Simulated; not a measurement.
Level of theory: DFT PBE, scalar-relativistic, plane waves, PAW. All cells share a 420 eV cutoff and Γ-centred k meshes spaced at most about 0.3 Å⁻¹ (about 0.25 or finer for metals, 2π included). No spin polarisation.

Each guess is relaxed in cell and atoms at zero pressure, on a coarse mesh first where it starts far from rest and then on a converged one. The steps can't lower the symmetry of the start, but it can rise. Energies are static (0 K, no zero-point motion).

Two unrelaxed guesses for MgBe₂SeS₂:

A.

```
CELL_PARAMETERS angstrom
3.88661 0.00000 0.00000
0.00000 3.88661 0.00000
0.00000 0.00000 7.04412
ATOMIC_POSITIONS crystal
Mg 0.50000 0.50000 0.50000
Be 0.00000 0.50000 0.00000
Be 0.50000 0.00000 0.00000
Se 0.50000 0.50000 0.00000
S 0.00000 0.00000 0.24300
S 0.00000 0.00000 0.75700
```

B.

```
CELL_PARAMETERS angstrom
4.26595 0.00000 0.00000
-2.13297 3.69442 0.00000
0.00000 0.00000 4.99938
ATOMIC_POSITIONS crystal
Mg 0.00000 0.00000 0.50000
Be 0.66667 0.33333 0.50000
Be 0.00000 0.00000 0.00000
Se 0.33333 0.66667 0.00000
S 0.33333 0.66667 0.50000
S 0.66667 0.33333 0.00000
```

Task: Where do they end, and which end is lower?

Result: A ends lower, by 0.51 eV/atom. A: P4/mmm at 17.7 Å³/atom → P4/mmm at 17.7 Å³/atom; B: P-6m2 at 13.1 Å³/atom → P-6m2 at 16.1 Å³/atom. The shortest distance is 2.16 Å (Be–Se) in the end of A and 2.61 Å (Be–S, Mg–Be and Se–S) in the end of B. End of A. Conventional cell: a = 4.315 Å, c = 5.716 Å. Mg has 2 Se at 2.86 Å and 8 S at 3.38 Å; Be has 2 Se at 2.16 Å and 4 S at 2.57 Å; Se is surrounded by 4 Be at 2.16 Å, 2 Mg at 2.86 Å and 8 S at 3.36 Å; S has 4 Be at 2.57 Å, 2 S at 2.79–2.92 Å, 4 Se at 3.36 Å and 4 Mg at 3.38 Å. End of B. Conventional cell: a = 4.623 Å, c = 5.227 Å. Mg has 5 Be at 2.61–2.67 Å and 3 S at 2.67 Å; Be on its first site is surrounded by 5 S at 2.61–2.67 Å and 3 Mg at 2.67 Å; Se has 5 S at 2.61–2.67 Å and 3 Be at 2.67 Å; S on its first site has 2 Se at 2.61 Å, 3 Be at 2.67 Å and 3 Mg at 2.67 Å; 2 more sites not described.

Ends held by symmetry can be saddle points. Neither end is the lowest form computed: that has space group P-4m2 (No. 115) and lies 0.50 eV/atom below the better end. Some structure types and database cells were kept out of the candidates from the start, so a known form may be missing.
